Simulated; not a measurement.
## A trial form of Ti5Ge3

The calculation used an electronic-structure code, DFT PBE, scalar-relativistic, plane waves, PAW. Cutoff 420 eV, Gaussian smearing, Γ-centred meshes. Cell and atoms relax first on a coarse mesh, the cell is then made exact in the group found at 0.06 to 0.08 Å, and last on a converged mesh; the steps can't lower the symmetry of their start. No spin polarisation.

The guess for Ti5Ge3 was proposed by analogy with related compounds (I4/mcm, No. 140). Its size is a guess.

```cif
data_structure
_symmetry_space_group_name_H-M 'I4/mcm'
_symmetry_Int_Tables_number 140
_cell_length_a 9.8400
_cell_length_b 9.8400
_cell_length_c 5.0900
_cell_angle_alpha 90.000
_cell_angle_beta 90.000
_cell_angle_gamma 90.000
_cell_volume 492.84
loop_
_atom_site_label
_atom_site_type_symbol
_atom_site_symmetry_multiplicity
_atom_site_Wyckoff_symbol
_atom_site_fract_x
_atom_site_fract_y
_atom_site_fract_z
_atom_site_occupancy
Ti1 Ti 16 k 0.92600 0.77700 0.00000 1
Ti2 Ti 4 b 0.00000 0.50000 0.75000 1
Ge1 Ge 4 a 0.00000 0.00000 0.75000 1
Ge2 Ge 8 h 0.16500 0.66500 0.00000 1
```

Energies over the elements count from the elements' standard structures at the same level, with no fitted energy shifts.

Problem. Describe the relaxed structure.

Solution. The symmetry stays I4/mcm (No. 140). The volume per atom grows by 4.3 %, from 15.4 to 16.1 Å³. The shortest distance stays 2.54 Å (Ge–Ge and Ti–Ti). Conventional cell: a = 10.059 Å, c = 5.080 Å. Ti on a site of symmetry m has 4 Ge at 2.67–2.70 Å, 3 Ti at 2.85–3.00 Å, 2 Ge at 2.92 Å and 6 Ti at 3.19–3.33 Å; around Ti on a site of symmetry -42m lie 2 Ti at 2.54 Å, 4 Ge at 2.63 Å and 8 Ti at 3.19 Å; around Ge on a site of symmetry 422 lie 2 Ge at 2.54 Å and 8 Ti at 2.68 Å; Ge on a site of symmetry m2m is surrounded by 6 Ti at 2.63–2.70 Å and 4 Ti at 2.92 Å.

Space group I4/mcm (No. 140). a = 10.059 Å, b = 10.059 Å, c = 5.080 Å, α = 90.00°, β = 90.00°, γ = 90.00°
| atom | site | symmetry | x | y | z |
| --- | --- | --- | --- | --- | --- |
| Ti | 16k | m.. | 0.9209 | 0.7796 | 0.0000 |
| Ti | 4b | -42m | 0.0000 | 0.5000 | 0.7500 |
| Ge | 4a | 422 | 0.0000 | 0.0000 | 0.7500 |
| Ge | 8h | m.2m | 0.1620 | 0.6620 | 0.0000 |

Problem. Give its energy and gap.

Solution.

- Energy over the elements: −0.67 eV/atom
- Gap on the 8×8×8 mesh of the 16-atom cell: 0 eV (a metal)

The last run used Gaussian smearing of 0.10 eV. Symmetry constrained the relaxation, so the result can be a saddle point. Another cell of the same search, in P6_3/mcm, lies 29 meV/atom lower, so this cell isn't the stable form at this level.

Wall-clock times with 16 atoms in the input, where recorded: PBE single point, 64 s; PBE cell relaxation (3 runs), 59 s to 4.6 min each. They ran on one thread of Intel Xeon 6975P-C (Granite Rapids). Launch command: `dft run input.yaml --threads 1 --pin off --max-ram 2560MiB --backend cpu --events-out ev --progress --plain --runs-dir out`. Each time covers all that its run computed. The hosts were shared, so the times are rough. The program was a development build.
